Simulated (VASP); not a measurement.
Input of a VASP 6.6.1 run:

File INCAR:

```
PREC = Accurate
ENCUT = 600
EDIFF = 1E-6
ISMEAR = -1
SIGMA = 0.05
LREAL = False
LASPH = True
NELM = 60
ALGO = Normal
ISIF = 3
LWAVE = False
LCHARG = False
GGA = PE
IVDW = 1
IBRION = 2
NSW = 60
EDIFFG = -0.01
```

KPOINTS

```
regular mesh
0
Gamma
  5 8 8
```

The input POSCAR:

```
GaAs
1.0
    5.4563277200      0.0000000000      0.0000000000
    0.0000000000      2.4542578700      2.0771624700
    0.0000000000     -2.4542578700      2.0771624700
Ga As
1 1
Direct
    0.0000000000      0.1380064600      0.1380064600
    0.0000000000      0.6942999900      0.6942999900
```

Potentials or basis: VASP PAW PBE potentials, release 64 (Ga_d, As).

The run is started by

```bash
$ cat potpaw_PBE.64/Ga_d/POTCAR potpaw_PBE.64/As/POTCAR > POTCAR
$ mpirun -np 1 vasp_std > vasp.out
```

Question: Estimate the relaxed cell.

Answer: a = 4.243 Å, b = 4.025 Å, c = 4.025 Å, α = 61.08°, β = 90.00°, γ = 90.00°.

Question: Predict the space group after relaxing (to 0.05 Å).

Answer: Amm2 (No. 38).

Question: Estimate the dispersion energy per atom.

Answer: -0.218 eV.

Question: What does it give for the relaxed volume?

Answer: 30.09 Å³/atom.

Step by step:
```tsv
step	energy change (eV)	largest force (eV/Å)	pressure (GPa)	volume (Å³)
1	0.0000	12.5966	38.22	55.63
2	-0.4446	8.2091	2.82	116.69
3	-0.7448	7.6076	2.68	112.96
4	-0.9517	7.1932	2.55	110.14
5	-1.6929	6.0395	2.23	96.41
6	-1.0198	0.1577	-11.00	116.83
7	-2.4908	0.0868	-5.95	105.46
8	-2.5393	0.1992	-5.33	104.06
9	-2.5528	0.6048	-4.61	102.58
10	-3.4127	0.1927	-4.38	86.84
11	19.0374	43.5167	188.90	44.73
12	-3.4903	0.2165	-4.06	85.23
13	-2.6655	4.4734	17.45	64.10
14	-3.6824	0.1567	-2.76	80.68
15	-3.7520	1.1058	1.15	73.82
16	-3.7703	0.6883	-0.36	76.24
17	-3.7705	0.7671	-0.07	75.74
18	-3.8126	0.2717	0.35	74.33
19	-3.8224	0.1624	0.80	73.29
20	-3.8322	0.0042	-0.67	74.17
21	-3.8361	0.0424	-0.21	73.87
22	-3.8387	0.0231	-0.26	73.44
23	-3.8459	0.0331	-0.41	72.15
24	-3.8578	0.1418	-0.82	69.51
25	-3.8603	0.3458	-1.92	64.08
26	-3.8634	0.2278	-1.28	67.29
27	-3.8644	0.2272	-1.26	67.08
28	-3.8673	0.2238	-1.17	66.44
29	-3.8723	0.2170	-0.98	65.16
30	-3.8792	0.2007	-0.56	62.62
31	-3.8731	0.1262	0.57	57.61
32	-3.8805	0.1886	-0.25	61.21
33	-3.8830	0.1855	-0.20	61.05
34	-3.8884	0.1754	0.06	60.59
35	-3.8906	0.1567	0.65	59.65
36	-3.8912	0.1625	0.42	59.96
37	-3.8930	0.0360	0.06	60.13
38	-3.8931	0.0018	-0.02	60.17
```

Caveat: atom-pairwise D2, TS and ULG terms overbind metals.

Cost: the PBE+D2 cell relaxation behind this (2 atoms in its input) needed 9.1 min of wall time on one MPI rank of Intel Xeon 6975P-C (Granite Rapids). The host was shared with other jobs.
